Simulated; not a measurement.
**Band table of SnCl2**

```xyz
3
Lattice="4.3001 0.0000 0.0000 -2.1500 3.7240 0.0000 0.0000 0.0000 6.6677" Properties=species:S:1:pos:R:3 pbc="T T T"
Sn    0.0000    0.0000    0.0000
Cl    0.0000    2.4826    1.4857
Cl    2.1500    1.2413    5.1820
```

Atoms are numbered in the order listed.

The cell was built from the CdI2 type and relaxed in the same program, and has space group P-3m1; it needn't be a known or the stable phase.

Spin–orbit coupling is left out, though it moves levels of the heavy atoms by tenths of an eV or more.

Theory: DFT, PBE, all-electron LAPW, scalar-relativistic.

Sampling and basis: a Γ-centred 12×12×7 k mesh, Fermi–Dirac smearing of 0.05 eV, basis error target 1 meV/atom, no spin polarisation.

Path points, in fractions of the reciprocal vectors: Γ (0.000, 0.000, 0.000), M (0.500, 0.000, 0.000), K (0.333, 0.333, 0.000), A (0.000, 0.000, 0.500), L (0.500, 0.000, 0.500), H (0.333, 0.333, 0.500). Levels in eV from the valence-band top; bands 13 to 30, counted from the lowest band of the run. The gap is 2.27 eV, indirect from H (0.333, 0.333, 0.5) to A (0, 0, 0.5).

```
# k(1/Å) point b13 b14 b15 b16 b17 b18 b19 b20 b21 b22 b23 b24 b25 b26 b27 b28 b29 b30
0.000 Γ -20.65 -20.63 -20.63 -20.62 -20.62 -14.29 -13.85 -5.53 -2.06 -2.06 -1.99 -1.99 -1.51 -1.03 2.40 4.03 4.03 6.81
0.105 - -20.65 -20.63 -20.63 -20.62 -20.62 -14.28 -13.84 -5.55 -2.22 -2.15 -2.00 -1.93 -1.52 -0.92 2.49 3.95 4.07 6.92
0.211 - -20.64 -20.63 -20.63 -20.62 -20.62 -14.24 -13.83 -5.60 -2.49 -2.28 -2.10 -1.87 -1.53 -0.69 2.72 3.81 4.16 7.16
0.316 - -20.64 -20.64 -20.63 -20.63 -20.62 -14.20 -13.81 -5.68 -2.77 -2.43 -2.24 -1.84 -1.56 -0.48 2.97 3.77 4.30 7.39
0.422 - -20.64 -20.64 -20.63 -20.63 -20.62 -14.14 -13.80 -5.79 -3.02 -2.56 -2.36 -1.83 -1.59 -0.35 3.09 3.98 4.44 7.36
0.527 - -20.64 -20.64 -20.63 -20.63 -20.62 -14.07 -13.78 -5.91 -3.22 -2.68 -2.43 -1.82 -1.64 -0.31 3.15 4.33 4.57 7.11
0.633 - -20.65 -20.64 -20.63 -20.63 -20.61 -14.01 -13.78 -6.02 -3.37 -2.78 -2.45 -1.83 -1.69 -0.33 3.20 4.65 4.66 6.92
0.738 - -20.65 -20.64 -20.63 -20.63 -20.61 -13.96 -13.78 -6.10 -3.46 -2.84 -2.45 -1.83 -1.73 -0.37 3.24 4.71 4.87 6.80
0.844 M -20.65 -20.64 -20.63 -20.63 -20.61 -13.94 -13.79 -6.13 -3.50 -2.86 -2.45 -1.84 -1.75 -0.38 3.25 4.73 4.95 6.76
0.904 - -20.65 -20.64 -20.63 -20.63 -20.61 -13.94 -13.79 -6.13 -3.49 -2.87 -2.45 -1.85 -1.75 -0.37 3.28 4.73 4.94 6.78
0.965 - -20.65 -20.64 -20.63 -20.62 -20.61 -13.93 -13.79 -6.13 -3.47 -2.92 -2.47 -1.88 -1.75 -0.33 3.38 4.71 4.92 6.83
1.026 - -20.65 -20.64 -20.64 -20.62 -20.61 -13.92 -13.79 -6.13 -3.44 -2.99 -2.50 -1.91 -1.76 -0.27 3.54 4.69 4.89 6.91
1.087 - -20.65 -20.64 -20.64 -20.62 -20.61 -13.91 -13.79 -6.14 -3.40 -3.06 -2.56 -1.94 -1.77 -0.21 3.73 4.67 4.84 7.03
1.148 - -20.65 -20.64 -20.64 -20.62 -20.62 -13.89 -13.80 -6.15 -3.35 -3.13 -2.63 -1.95 -1.78 -0.16 3.94 4.64 4.79 7.16
1.209 - -20.64 -20.64 -20.64 -20.62 -20.62 -13.88 -13.81 -6.15 -3.30 -3.19 -2.71 -1.93 -1.81 -0.12 4.16 4.61 4.72 7.28
1.270 - -20.64 -20.64 -20.64 -20.62 -20.62 -13.86 -13.82 -6.16 -3.26 -3.23 -2.77 -1.91 -1.84 -0.10 4.36 4.57 4.64 7.36
1.331 K -20.64 -20.64 -20.64 -20.62 -20.62 -13.84 -13.84 -6.16 -3.24 -3.24 -2.79 -1.87 -1.87 -0.10 4.51 4.51 4.57 7.38
1.452 - -20.64 -20.64 -20.64 -20.62 -20.62 -13.88 -13.81 -6.15 -3.27 -3.21 -2.71 -1.95 -1.79 -0.11 4.35 4.36 4.76 7.36
1.574 - -20.64 -20.64 -20.64 -20.62 -20.62 -13.94 -13.79 -6.09 -3.28 -3.13 -2.53 -2.02 -1.71 -0.15 4.12 4.14 4.83 7.38
1.696 - -20.64 -20.64 -20.64 -20.63 -20.62 -14.02 -13.78 -5.99 -3.20 -3.02 -2.35 -2.05 -1.64 -0.19 3.85 3.90 4.77 7.39
1.818 - -20.64 -20.64 -20.63 -20.63 -20.62 -14.10 -13.79 -5.86 -3.02 -2.90 -2.18 -2.03 -1.60 -0.26 3.54 3.71 4.62 7.45
1.940 - -20.64 -20.64 -20.63 -20.63 -20.62 -14.17 -13.81 -5.73 -2.76 -2.74 -2.05 -1.99 -1.56 -0.39 3.19 3.65 4.41 7.47
2.061 - -20.64 -20.63 -20.63 -20.63 -20.62 -14.23 -13.83 -5.62 -2.51 -2.46 -1.98 -1.96 -1.54 -0.62 2.82 3.75 4.21 7.24
2.183 - -20.65 -20.63 -20.63 -20.62 -20.62 -14.27 -13.84 -5.55 -2.25 -2.20 -1.96 -1.96 -1.52 -0.89 2.52 3.93 4.08 6.95
2.305 Γ -20.65 -20.63 -20.63 -20.62 -20.62 -14.29 -13.85 -5.53 -2.06 -2.06 -1.99 -1.99 -1.51 -1.03 2.40 4.03 4.03 6.81
2.364 - -20.65 -20.63 -20.63 -20.62 -20.62 -14.28 -13.85 -5.53 -2.07 -2.07 -1.99 -1.99 -1.54 -1.01 2.40 4.03 4.03 6.83
2.423 - -20.65 -20.63 -20.63 -20.62 -20.62 -14.28 -13.85 -5.52 -2.07 -2.07 -1.99 -1.99 -1.60 -0.95 2.38 4.02 4.02 6.89
2.481 - -20.65 -20.63 -20.63 -20.62 -20.62 -14.28 -13.86 -5.51 -2.07 -2.07 -1.99 -1.99 -1.67 -0.87 2.36 4.02 4.02 6.99
2.540 - -20.65 -20.63 -20.63 -20.62 -20.62 -14.27 -13.86 -5.50 -2.08 -2.08 -1.98 -1.98 -1.74 -0.79 2.34 4.01 4.01 7.13
2.599 - -20.65 -20.63 -20.63 -20.62 -20.62 -14.27 -13.87 -5.49 -2.08 -2.08 -1.98 -1.98 -1.81 -0.73 2.31 4.00 4.00 7.29
2.658 - -20.65 -20.63 -20.63 -20.62 -20.62 -14.26 -13.87 -5.48 -2.08 -2.08 -1.97 -1.97 -1.86 -0.67 2.29 3.99 3.99 7.46
2.717 - -20.65 -20.63 -20.63 -20.62 -20.62 -14.26 -13.88 -5.48 -2.08 -2.08 -1.97 -1.97 -1.89 -0.64 2.28 3.99 3.99 7.60
2.776 A -20.65 -20.63 -20.63 -20.62 -20.62 -14.26 -13.88 -5.48 -2.09 -2.09 -1.97 -1.97 -1.90 -0.63 2.27 3.99 3.99 7.66
2.881 - -20.65 -20.63 -20.63 -20.62 -20.62 -14.25 -13.88 -5.50 -2.19 -2.15 -2.00 -1.93 -1.87 -0.59 2.36 3.97 4.03 7.63
2.987 - -20.64 -20.63 -20.63 -20.62 -20.62 -14.22 -13.86 -5.56 -2.44 -2.27 -2.06 -1.89 -1.84 -0.50 2.60 3.94 4.13 7.54
3.092 - -20.64 -20.64 -20.63 -20.63 -20.62 -14.17 -13.84 -5.67 -2.73 -2.40 -2.13 -1.87 -1.83 -0.41 2.88 3.99 4.28 7.45
3.198 - -20.64 -20.64 -20.63 -20.63 -20.62 -14.12 -13.82 -5.79 -3.01 -2.53 -2.19 -1.87 -1.81 -0.36 3.09 4.18 4.45 7.37
3.303 - -20.64 -20.64 -20.63 -20.63 -20.62 -14.05 -13.81 -5.92 -3.26 -2.65 -2.23 -1.87 -1.79 -0.36 3.20 4.44 4.60 7.29
3.409 - -20.65 -20.64 -20.63 -20.63 -20.61 -14.00 -13.80 -6.03 -3.45 -2.74 -2.25 -1.89 -1.77 -0.38 3.26 4.67 4.71 7.21
3.514 - -20.65 -20.64 -20.63 -20.63 -20.61 -13.95 -13.79 -6.11 -3.57 -2.80 -2.26 -1.89 -1.76 -0.41 3.29 4.79 4.80 7.17
3.620 L -20.65 -20.64 -20.63 -20.63 -20.61 -13.93 -13.80 -6.13 -3.61 -2.82 -2.27 -1.90 -1.76 -0.42 3.30 4.81 4.84 7.16
3.680 - -20.65 -20.64 -20.63 -20.63 -20.61 -13.93 -13.80 -6.13 -3.60 -2.84 -2.29 -1.89 -1.75 -0.40 3.33 4.79 4.84 7.18
3.741 - -20.65 -20.64 -20.63 -20.62 -20.61 -13.93 -13.80 -6.13 -3.58 -2.91 -2.36 -1.86 -1.73 -0.35 3.41 4.73 4.82 7.26
3.802 - -20.65 -20.64 -20.64 -20.62 -20.61 -13.92 -13.80 -6.13 -3.55 -3.01 -2.46 -1.83 -1.70 -0.27 3.54 4.65 4.79 7.38
3.863 - -20.65 -20.64 -20.64 -20.62 -20.61 -13.90 -13.80 -6.13 -3.51 -3.12 -2.57 -1.80 -1.68 -0.19 3.70 4.56 4.75 7.55
3.924 - -20.65 -20.64 -20.64 -20.62 -20.62 -13.89 -13.81 -6.14 -3.46 -3.21 -2.68 -1.77 -1.67 -0.11 3.88 4.48 4.69 7.75
3.985 - -20.64 -20.64 -20.64 -20.62 -20.62 -13.87 -13.81 -6.14 -3.41 -3.28 -2.78 -1.74 -1.67 -0.05 4.05 4.40 4.63 7.98
4.046 - -20.64 -20.64 -20.64 -20.62 -20.62 -13.85 -13.82 -6.14 -3.37 -3.33 -2.86 -1.71 -1.68 -0.01 4.21 4.34 4.56 8.21
4.107 H -20.64 -20.64 -20.64 -20.62 -20.62 -13.84 -13.84 -6.14 -3.35 -3.35 -2.88 -1.69 -1.69 0.00 4.30 4.30 4.52 8.41
4.228 - -20.64 -20.64 -20.64 -20.62 -20.62 -13.88 -13.81 -6.13 -3.37 -3.31 -2.79 -1.74 -1.67 -0.04 4.19 4.24 4.63 8.06
4.350 - -20.64 -20.64 -20.64 -20.62 -20.62 -13.93 -13.80 -6.08 -3.37 -3.18 -2.61 -1.80 -1.67 -0.12 3.96 4.18 4.72 7.75
4.472 - -20.64 -20.64 -20.64 -20.63 -20.62 -14.00 -13.80 -5.99 -3.27 -2.99 -2.41 -1.86 -1.70 -0.20 3.70 4.10 4.71 7.55
4.594 - -20.64 -20.64 -20.63 -20.63 -20.62 -14.08 -13.81 -5.86 -3.07 -2.79 -2.23 -1.90 -1.75 -0.28 3.40 4.01 4.60 7.49
4.715 - -20.64 -20.64 -20.63 -20.63 -20.62 -14.15 -13.83 -5.72 -2.79 -2.59 -2.09 -1.91 -1.80 -0.36 3.07 3.93 4.40 7.48
4.837 - -20.64 -20.63 -20.63 -20.63 -20.62 -14.21 -13.86 -5.59 -2.48 -2.39 -2.02 -1.91 -1.84 -0.46 2.70 3.92 4.19 7.53
4.959 - -20.65 -20.63 -20.63 -20.62 -20.62 -14.24 -13.87 -5.51 -2.20 -2.19 -1.99 -1.93 -1.86 -0.58 2.39 3.96 4.04 7.62
5.081 A -20.65 -20.63 -20.63 -20.62 -20.62 -14.26 -13.88 -5.48 -2.09 -2.09 -1.97 -1.97 -1.90 -0.63 2.27 3.99 3.99 7.66
```

Cost: the run behind this (3 atoms in its input) took 60 s on one thread (processor not recorded). The program was a development build.
